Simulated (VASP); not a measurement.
# MoS2 in VASP: single point with PBEsol+D4

Aim: the single point of MoS2 with PBEsol+D4.

Everything below comes from runs of VASP 6.6.1. Logs are shortened: lines on timing, memory, paths and dates and some standing lists are left out, and cuts for length are marked.

### Step 1. The slab as given

The cell holds a slab with vacuum, 3 atoms: a = 3.237 Å, b = 3.237 Å, c = 25.900 Å, α = 90.00°, β = 90.00°, γ = 120.00°.

The cell was built by a generator and needn't be a form met in nature.

### Step 2. Single point, PBEsol+D4

The input, INCAR:

```
ALGO     = Fast           # electronic algorithm
DIPOL    = 0.5 0.5 0.364
EDIFF    = 1E-6           # SCF threshold, eV
ENCUT    = 520            # plane-wave cutoff, eV
GGA      = PS             # functional
IDIPOL   = 3            
ISIF     = 2              # what is computed and relaxed
ISMEAR   = 0              # smearing method
IVDW     = 13             # dispersion correction
LASPH    = T              # aspherical terms in the spheres
LCHARG   = F              # write CHGCAR
LDIPOL   = T            
LREAL    = F              # projectors in reciprocal space
LWAVE    = F              # write WAVECAR
NBANDS   = 20             # bands
NELM     = 100            # most SCF steps
PREC     = Accurate       # precision mode
SIGMA    = 0.04           # smearing width, eV
```

The input, KPOINTS:

```
k-points
0
Gamma
  12 12 1
```

The input, POSCAR:

```
MoS2
1.0
    3.2366366791      0.0000000000      0.0000000000
   -1.6183183396      2.8030095869      0.0000000000
    0.0000000000      0.0000000000     25.9000000000
S Mo
2 1
Direct
    0.6666666667      0.3333333333      0.3052606965
    0.6666666667      0.3333333333      0.4228118324
    0.3333333333      0.6666666667      0.3641038141
```

Potentials or basis: VASP PAW PBE potentials, release 64 (S, Mo_sv).

Command:

```bash
$ cat potpaw_PBE.64/S/POTCAR potpaw_PBE.64/Mo_sv/POTCAR > POTCAR
$ mpirun -np 1 vasp_std > vasp.out
```

OUTCAR:

```text
EDIFF = 1E-6
   ENCUT = 520
   GGA = PS
   ISIF = 2
   ISMEAR = 0
   IVDW = 13
   LASPH = T
   LREAL = F
   NELM = 100
   PREC = Accurate

 ion  position               nearest neighbor table
   1  0.667  0.333  0.305-   3 2.41   3 2.41   3 2.41
   2  0.667  0.333  0.423-   3 2.41   3 2.41   3 2.41
   3  0.333  0.667  0.364-   2 2.41   2 2.41   2 2.41   1 2.41   1 2.41   1 2.41

  LATTYP: Found a hexagonal cell.
 ALAT       =     3.2366366791
 C/A-ratio  =     8.0021338716

  Lattice vectors:

 A1 = (   3.2366366791,   0.0000000000,   0.0000000000)
 A2 = (  -1.6183183396,   2.8030095869,   0.0000000000)
 A3 = (   0.0000000000,   0.0000000000,  25.9000000000)

Analysis of symmetry for initial positions (statically):
=====================================================================
 Subroutine PRICEL returns:
 Original cell was already a primitive cell.

 Routine SETGRP: Setting up the symmetry group for a
 hexagonal supercell.

 Subroutine GETGRP returns: Found  6 space group operations
 (whereof  6 operations were pure point group operations)
 out of a pool of 24 trial point group operations.

The static configuration has the point symmetry C_3v.

Analysis of symmetry for dynamics (positions and initial velocities):
=====================================================================
 Subroutine PRICEL returns:
 Original cell was already a primitive cell.

 Routine SETGRP: Setting up the symmetry group for a
 hexagonal supercell.

 Subroutine GETGRP returns: Found  6 space group operations
 (whereof  6 operations were pure point group operations)
 out of a pool of 24 trial point group operations.

The dynamic configuration has the point symmetry C_3v.

 Subroutine INISYM returns: Found  6 space group operations
 (whereof  6 operations are pure point group operations),
 and found     1 'primitive' translations

----------------------------------------------------------------------------------------

                                     Primitive cell

  volume of cell :     234.9732

  direct lattice vectors                    reciprocal lattice vectors
     3.236636679  0.000000000  0.000000000     0.308962698  0.178379697  0.000000000
    -1.618318340  2.803009587  0.000000000     0.000000000  0.356759393  0.000000000
     0.000000000  0.000000000 25.900000000     0.000000000  0.000000000  0.038610039

  length of vectors
     3.236636679  3.236636679 25.900000000     0.356759393  0.356759393  0.038610039

  position of ions in fractional coordinates (direct lattice)
     0.666666667  0.333333333  0.305260696
     0.666666667  0.333333333  0.422811832
     0.333333333  0.666666667  0.364103814

  ion indices of the primitive-cell ions
   primitive index   ion index
                 1           1
                 2           2
                 3           3

----------------------------------------------------------------------------------------

 KPOINTS: k-points

Automatic generation of k-mesh.
 Grid dimensions read from file:
 generate k-points for:   12   12    1

 Generating k-lattice:

  Cartesian coordinates                     Fractional coordinates (reciprocal lattice)
     0.025746891  0.014864975  0.000000000     0.083333333 -0.000000000  0.000000000
     0.000000000  0.029729949  0.000000000     0.000000000  0.083333333  0.000000000
     0.000000000  0.000000000  0.038610039     0.000000000  0.000000000  1.000000000

  Length of vectors
     0.029729949  0.029729949  0.038610039

  Shift w.r.t. Gamma in fractional coordinates (k-lattice)
     0.000000000  0.000000000  0.000000000

 Subroutine IBZKPT returns following result:
 ===========================================

 Found     19 irreducible k-points:

 Following reciprocal coordinates:
            Coordinates               Weight
  0.000000  0.000000  0.000000      1.000000
  0.083333  0.000000  0.000000      6.000000
  0.166667 -0.000000  0.000000      6.000000
  0.250000  0.000000  0.000000      6.000000
  0.333333  0.000000  0.000000      6.000000
  0.416667  0.000000  0.000000      6.000000
[... 11 lines left out ...]
  0.333333  0.250000  0.000000     12.000000
  0.333333  0.333333  0.000000      2.000000
   k-points           NKPTS =     19   k-points in BZ     NKDIM =     19   number of bands    NBANDS=     20
   number of dos      NEDOS =    301   number of ions     NIONS =      3
   total plane-waves  NPLWV = 112896
   dimension x,y,z NGX =    24 NGY =   24 NGZ =  196
   dimension x,y,z NGXF=    48 NGYF=   48 NGZF=  392
   ions per type =               2   1
   NGX,Y,Z   is equivalent  to a cutoff of  12.33, 12.33, 12.58 a.u.
   NGXF,Y,Z  is equivalent  to a cutoff of  24.65, 24.65, 25.16 a.u.
 SYSTEM =  unknown system
   PREC   = accura    normal or accurate (medium, high low for compatibility)
   ISTART =      0    job   : 0-new  1-cont  2-samecut
   ICHARG =      2    charge: 1-file 2-atom 10-const
   ISPIN  =      1    spin polarized calculation?
   LNONCOLLINEAR =      F non collinear calculations
   LSORBIT =      F    spin-orbit coupling
   LASPH  =      T    aspherical Exc in radial PAW
   ENCUT  =  520.0 eV  38.22 Ry    6.18 a.u.   6.02  6.02 48.16*2*pi/ulx,y,z
   NELM   =    100;   NELMIN=  2; NELMDL= -5     # of ELM steps
   EDIFF  = 0.1E-05   stopping-criterion for ELM
   LREAL  =      F    real-space projection
   EDIFFG = 0.1E-04   stopping-criterion for IOM
   NSW    =      0    number of steps for IOM
   IBRION =     -1    ionic relax: 0-MD 1-quasi-New 2-CG
   NFREE  =      0    steps in history (QN), initial steepest desc. (CG)
   ISIF   =      2    stress and relaxation
   ISYM   =      2    0-nonsym 1-usesym 2-fastsym
   POTIM  = 0.5000    time-step for ionic-motion
   TEBEG  =    0.0;   TEEND  =   0.0 temperature during run
   PSTRESS=    0.0 pullay stress
   NELECT =      26.0000    total number of electrons
   NUPDOWN=      -1.0000    fix difference up-down
   EMIN   =  10.00;   EMAX   =-10.00  energy-range for DOS
   EFERMI =   0.00;   METHOD = LEGACY
   ISMEAR =     0;   SIGMA  =   0.04  broadening in eV -4-tet -1-fermi 0-gaus
   EFERMI_NEDOS =   21; number of points for ismear=-14 and -15
   IALGO  =     68    algorithm
   IMIX   =      4    mixing-type and parameters
     AMIX     =   0.40;   BMIX     =  1.00
     AMIX_MAG =   1.60;   BMIX_MAG =  1.00
  volume/ion in A,a.u.               =      78.32       528.56
  Fermi-wavevector in a.u.,A,eV,Ry     =   0.785947  1.485224  8.404488  0.617712
  Thomas-Fermi vector in A             =   1.890386
   LORBIT       =      0    0 simple, 1 ext, 2 COOP (PROOUT), +10 PAW based schemes
   GGA     = PS    functional components
   LHFCALC =     F    Hartree Fock is set to
   AEXX    =    0.0000 exact exchange contribution
   IVDW    =    13    specifies the selected vdW correction
   LEPSILON=     F    determine dielectric tensor
   LRPA    =     F    only Hartree local field effects (RPA)
 non-spin polarized calculation
 RMM-DIIS sequential band-by-band and
 Gauss-broadening in eV      SIGMA  =   0.04
  energy-cutoff  :      520.00
  volume of cell :      234.97
 maximum number of plane-waves:      6426
   NGX = 13   NGY = 13   NGZ = 97

 dipolmoment           0.000000      0.000000     -0.000046 electrons x Angstroem

 number of electron      26.0000002 magnetization

 dipolmoment           0.000000      0.000000      0.000150 electrons x Angstroem

 Free energy of the ion-electron system (eV)
  ---------------------------------------------------
  ext. energy  EPLUGINS =         0.00000000
  ---------------------------------------------------
  free energy    TOTEN  =       -23.34368537 eV

  energy without entropy =      -23.34368537  energy(sigma->0) =      -23.34368537

 E-fermi :  -2.5792     XC(G=0):  -2.9084

 val. band max:       -2.8571965153   @ k =   0.0000   0.0000   0.0000
 cond. band min:      -1.7262231067   @ k =   0.3333   0.3333   0.0000
 fundamental gap:      1.1309734086
 Fermi energy:        -2.5791545794

 k-point     1 :       0.0000    0.0000    0.0000
  band No.  band energies     occupation
      1     -63.9101      2.00000
      2     -38.0578      2.00000
      3     -37.9104      2.00000
      4     -37.9104      2.00000
      5     -17.1138      2.00000
      6     -15.6863      2.00000
[... 12 lines left out ...]
     19       2.6573      0.00000
     20       2.8496      0.00000

 k-point     2 :       0.0833    0.0000    0.0000
  band No.  band energies     occupation
      1     -63.9081      2.00000
      2     -38.0535      2.00000
      3     -37.9325      2.00000
      4     -37.9154      2.00000
      5     -17.0167      2.00000
      6     -15.6507      2.00000
[... 12 lines left out ...]
     19       2.7879      0.00000
     20       3.1713      0.00000

 k-point     3 :       0.1667   -0.0000    0.0000
  band No.  band energies     occupation
      1     -63.9024      2.00000
      2     -38.0417      2.00000
      3     -37.9927      2.00000
      4     -37.9292      2.00000
      5     -16.7414      2.00000
      6     -15.5498      2.00000
[... 12 lines left out ...]
     19       3.1684      0.00000
     20       3.6808      0.00000

 k-point     4 :       0.2500    0.0000    0.0000
  band No.  band energies     occupation
      1     -63.8948      2.00000
      2     -38.0739      2.00000
      3     -38.0256      2.00000
      4     -37.9479      2.00000
      5     -16.3372      2.00000
      6     -15.4026      2.00000
[... 314 lines left out ...]
 k-point    18 :       0.3333    0.2500    0.0000
  band No.  band energies     occupation
      1     -63.8766      2.00000
      2     -38.1786      2.00000
      3     -38.0780      2.00000
      4     -37.9873      2.00000
      5     -15.2075      2.00000
      6     -14.9639      2.00000
[... 12 lines left out ...]
     19       5.0747      0.00000
     20       6.1873      0.00000

 k-point    19 :       0.3333    0.3333    0.0000
  band No.  band energies     occupation
      1     -63.8756      2.00000
      2     -38.1559      2.00000
      3     -38.1141      2.00000
      4     -37.9852      2.00000
      5     -15.1376      2.00000
      6     -14.9299      2.00000
[... 12 lines left out ...]
     19       4.5953      0.00000
     20       6.4841      0.00000

------------------------ aborting loop because EDIFF is reached ----------------------------------------

 vacuum level on the upper side and lower side of the slab       (xc-potential included)        -0.005        -0.008

  DFT-D4 for vdW energy calculation

  Edisp (eV):   -0.48280

  FORCE on cell =-STRESS in cart. coord.  units (eV):
  Direction    XX          YY          ZZ          XY          YZ          ZX
  --------------------------------------------------------------------------------------
  -------------------------------------------------------------------------------------
  Total      -3.09122    -3.09122     0.09960     0.00000     0.00000    -0.00000
  in kB     -21.07768   -21.07768     0.67914     0.00000     0.00000    -0.00000
  external pressure =      -13.83 kB  Pullay stress =        0.00 kB

 VOLUME and BASIS-vectors are now :
 -----------------------------------------------------------------------------
  energy-cutoff  :      520.00
  volume of cell :      234.97
      direct lattice vectors                 reciprocal lattice vectors
     3.236636679  0.000000000  0.000000000     0.308962698  0.178379697  0.000000000
    -1.618318340  2.803009587  0.000000000     0.000000000  0.356759393  0.000000000
     0.000000000  0.000000000 25.900000000     0.000000000  0.000000000  0.038610039

 POSITION                                       TOTAL-FORCE (eV/Angst)
 -----------------------------------------------------------------------------------
      1.61832      0.93434      7.90625         0.000000      0.000000     -0.012093
      1.61832      0.93434     10.95083         0.000000     -0.000000      0.064266
     -0.00000      1.86867      9.43029        -0.000000     -0.000000     -0.052173
 -----------------------------------------------------------------------------------
    total drift:                                0.000000     -0.000000     -0.000010

  FREE ENERGIE OF THE ION-ELECTRON SYSTEM (eV)
  ---------------------------------------------------
  free  energy   TOTEN  =       -23.8264821072 eV

  energy  without entropy=      -23.8264821072  energy(sigma->0) =      -23.82648211

 vacuum level on the upper side and lower side of the slab         2.913         2.910
```

Run time: 87 s. Hardware: 1 thread of Intel Xeon 6975P-C (Granite Rapids), shared host; peak memory 0.35 GiB.

Results:

```yaml
Free_energy: -23.8265 eV
Largest_force: 0.064 eV/Å
Band_gap_on_the_k_mesh: 1.13 eV, indirect (least direct gap 1.47 eV)
Dispersion_energy_per_atom: -0.161 eV
```

Forces on the atoms (eV/Å):
```
S    0.000  0.000 -0.012
S    0.000  0.000  0.064
Mo   0.000  0.000 -0.052
```

Levels at points of the mesh, in eV from the valence-band top:
```tsv
k point	band 11	band 12	band 13	band 14	band 15	band 16
(0.00, 0.00, 0.00)	-1.95	-1.76	0.00	2.41	2.41	2.77
(0.50, 0.00, 0.00)	-1.91	-1.42	-0.86	1.79	2.32	3.61
```

Caveat: the PAW data sets were made with another functional, which shifts forces and pressure a little.
